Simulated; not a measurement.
# How settings move the G0W0 gap of BeBr2 (fluorite)

Fluorite BeBr2, relaxed with r2SCAN; one-shot G0W0 without spin-orbit coupling. Note: simulated data, non-magnetic, for a generated structure that need not be the stable one.

```
Be Br
1.0
     0.00000    3.23828    3.23828
     3.23828    0.00000    3.23828
     3.23828    3.23828    0.00000
Be Br
1 2
Direct
  0.00000 0.00000 0.00000
  0.25000 0.25000 0.25000
  0.75000 0.75000 0.75000
```

Gaps are read over the mesh points alone. G0W0 values are finite-basis, finite-mesh values.
```
 start       potentials      frequency model   mesh  empty bands  screening cutoff (eV)  Kohn-Sham gap (eV)  G0W0 gap (eV)
   PBE              PAW  contour deformation  4×4×4          154                    100                0.23           1.05
   PBE              PAW  contour deformation  4×4×4          372                    180                0.23           1.24
   PBE              PAW  contour deformation  4×4×4          722                    260                0.23           1.30
 HSE06              PAW  contour deformation  4×4×4          372                    180                1.08           1.67
r2SCAN              PAW  contour deformation  4×4×4          372                    180                0.81           1.46
  PBE0              PAW  contour deformation  4×4×4          372                    180                1.75           1.89
   PBE              PAW     Godby-Needs pole  4×4×4          372                    180                0.23           1.17
   PBE              PAW  contour deformation  6×6×6          110                     80                0.24           1.00
   PBE  norm-conserving  contour deformation  4×4×4          372                    180                0.25           1.14
```

Over the mesh points the PBE gap of 0.23 eV becomes a quasiparticle gap of 1.30 eV (X to Γ), a change of +1.07 eV. Renormalisation factors Z lie between 0.69 and 0.77.

Raising bands and cutoff together moves the gap by +0.19 eV (100 to 180 eV), then +0.06 eV (180 to 260 eV); the last step is still large, so the basis limit isn't reached. Starting from HSE06 (1.08 eV against PBE's 0.23 eV) gives 1.67 eV, +0.43 eV from G0W0@PBE at the same screening cutoff. Starting from r2SCAN (0.81 eV against PBE's 0.23 eV) gives 1.46 eV, +0.22 eV from G0W0@PBE at the same screening cutoff. Starting from PBE0 (1.75 eV against PBE's 0.23 eV) gives 1.89 eV, +0.65 eV from G0W0@PBE at the same screening cutoff. The Godby-Needs plasmon pole differs from contour deformation by -0.07 eV. Norm-conserving potentials (wave cutoff 1800 eV against 420 eV) shift the quasiparticle gap by -0.10 eV and the PBE gap by +0.02 eV. r2SCAN runs take a wave cutoff of 500 eV.

The program warns that the k mesh is coarse for exact exchange in some of these runs, so their gaps aren't converged.

Timing: 9 timed runs behind this (inputs of 3 atoms) took 3.6 to 17 s of wall time each (median 6.8 s), on one NVIDIA H100 GPU, with 2 threads of AMD EPYC 7R13 (Zen 3). The hosts were shared, so the times are rough. The program was a development build.
